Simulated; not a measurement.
Level of theory: DFT PBE, scalar-relativistic, plane waves, PAW. Settings: cutoff 420 eV, Γ-centred meshes spaced at most about 0.3 Å⁻¹ (2π included), Gaussian smearing. No spin polarisation.

All energies are static (0 K, no zero-point motion).

Question: Order these relaxed structures of Sn₄Se₃S by energy, lowest first, with the energy over the lowest of them.
A.

```xyz
8
Lattice="4.2462 0.0000 0.0000 0.0000 6.0142 0.0000 0.0000 0.0000 8.4963" Properties=species:S:1:pos:R:3 pbc="T T T"
Sn    0.0000    0.0000    0.0000
Sn    2.1231    3.0071    2.0541
Sn    0.0000    0.0000    4.2482
Sn    2.1231    3.0071    6.4423
Se    2.1231    0.0000    2.1172
Se    0.0000    3.0071    4.2482
Se    2.1231    0.0000    6.3791
S     0.0000    3.0071    0.0000
```

B.

```xyz
8
Lattice="4.4470 0.0000 0.0000 -0.0058 6.3079 0.0000 -0.0016 -2.8069 7.9224" Properties=species:S:1:pos:R:3 pbc="T T T"
Sn    4.3178    6.0971    0.4894
Sn    1.9947    2.6452    1.4209
Sn    4.2850    4.7084    4.4490
Sn    1.9867    1.1957    5.5025
Se    2.3974    5.2034    2.3879
Se    0.1532    2.1354    3.5372
Se    2.4010    3.7913    6.3635
S     0.2110    0.8433    7.5391
```

Answer: B (0 meV/atom), A (11 meV/atom). Forms: B P1; A Pmmm. Counting S or Se atoms around Sn (for each partner element, those within 1.25 times its shortest distance or 1.15 times the sum of covalent radii, where it is the nearest in units of that sum or under 1.3; a plus sign parts groups by distance over the sum of covalent radii): B has Sn 3+2; A has Sn 6. Origin: A, invented; B, invented, then shaken at random and relaxed again. Shaken at random and relaxed again, A falls into B, 11 meV/atom lower, so it is a saddle point or a shallow minimum. The lowest form computed isn't among them: it has space group Pm (No. 6), 27.7 Å³/atom and lies 6 meV/atom below the best shown.

Weakly bound directions are ill-defined at this level, which has no dispersion term (P1), and this can change margins and order among such cells. Cells without such a test can be saddle points. Some types were kept out of the candidates beforehand, so the set may lack a known form.
